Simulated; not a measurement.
All numbers below come from DFT PBE, scalar-relativistic, plane waves, PAW. Settings: cutoff 420 eV, Γ-centred meshes spaced at most about 0.3 Å⁻¹, and about 0.25 Å⁻¹ or finer for metals (2π included), Gaussian smearing. No spin polarisation.

Each guess is relaxed in cell and atoms at zero pressure, on a coarse mesh first where it starts far from rest and then on a converged one. The steps can't lower the symmetry of the start, but it can rise. Energies are static (0 K, no zero-point motion).

Two unrelaxed guesses for Al₃BP₂:

Guess 1.

```yaml
crystal:
  lattice:
    - [3.89454, 0.00000, 0.00000]
    - [-1.94727, 3.37277, 0.00000]
    - [0.00000, 0.00000, 7.84307]
  atoms:
    - { symbol: Al, position: [0.66667, 0.33333, 0.73142] }
    - { symbol: Al, position: [0.66667, 0.33333, 0.26858] }
    - { symbol: Al, position: [0.33333, 0.66667, 0.00000] }
    - { symbol: B, position: [0.66667, 0.33333, 0.50000] }
    - { symbol: P, position: [0.66667, 0.33333, 0.00000] }
    - { symbol: P, position: [0.00000, 0.00000, 0.00000] }
```

Guess 2.

```yaml
crystal:
  lattice:
    - [5.77903, 0.00000, 0.00000]
    - [-2.88952, 5.00479, 0.00000]
    - [0.00000, 0.00000, 3.02459]
  atoms:
    - { symbol: Al, position: [0.50000, 0.00000, 0.50000] }
    - { symbol: Al, position: [0.50000, 0.50000, 0.50000] }
    - { symbol: Al, position: [0.00000, 0.50000, 0.50000] }
    - { symbol: B, position: [0.00000, 0.00000, 0.00000] }
    - { symbol: P, position: [0.33333, 0.66667, 0.00000] }
    - { symbol: P, position: [0.66667, 0.33333, 0.00000] }
```

Question: Do they relax into the same structure? If not, which is lower?

Answer: No. Guess 2 ends lower, by 0.39 eV/atom. Guess 1: P-6m2 at 17.2 Å³/atom → P-6m2 at 24.2 Å³/atom; Guess 2: P6/mmm at 14.6 Å³/atom → P6/mmm at 18.3 Å³/atom. Counting B or P atoms around Al (for each partner element, those within 1.25 times its shortest distance or 1.15 times the sum of covalent radii, where it is the nearest in units of that sum or under 1.3; a slash parts the counts of unlike sites), the end of guess 1 has Al 2/6 and the end of guess 2 has Al 4. End of guess 1. Conventional cell: a = 4.357 Å, c = 8.821 Å. Al on a site of symmetry 3m has 1 B at 2.04 Å and 1 P at 2.37 Å; around B lie 2 Al at 2.04 Å; P on its first site has 2 Al at 2.37 Å, 3 Al at 2.52 Å and 3 P at 2.52 Å; 2 more sites not described. End of guess 2. Conventional cell: a = 6.135 Å, c = 3.371 Å. Al has 4 P at 2.44 Å, 4 Al at 3.07 Å, 2 Al at 3.37 Å and 4 B at 3.50 Å; B has 2 B at 3.37 Å, 12 Al at 3.50 Å and 6 P at 3.54 Å (long contacts); P is surrounded by 6 Al at 2.44 Å, 5 P at 3.37–3.54 Å and 3 B at 3.54 Å.

Cells without such a test can be saddle points. Shaken at random and relaxed again, the end of guess 1 falls into a cell with space group Cc (No. 9), 1.01 eV/atom lower, so it is a saddle point or a shallow minimum. Neither end is the lowest form computed: that has space group P1 (No. 1) and lies 0.86 eV/atom below the better end. Even the lowest of the cells shown lies +0.73 eV/atom against the elements. Some structure types and database cells were kept out of the candidates from the start, so a known form may be missing.
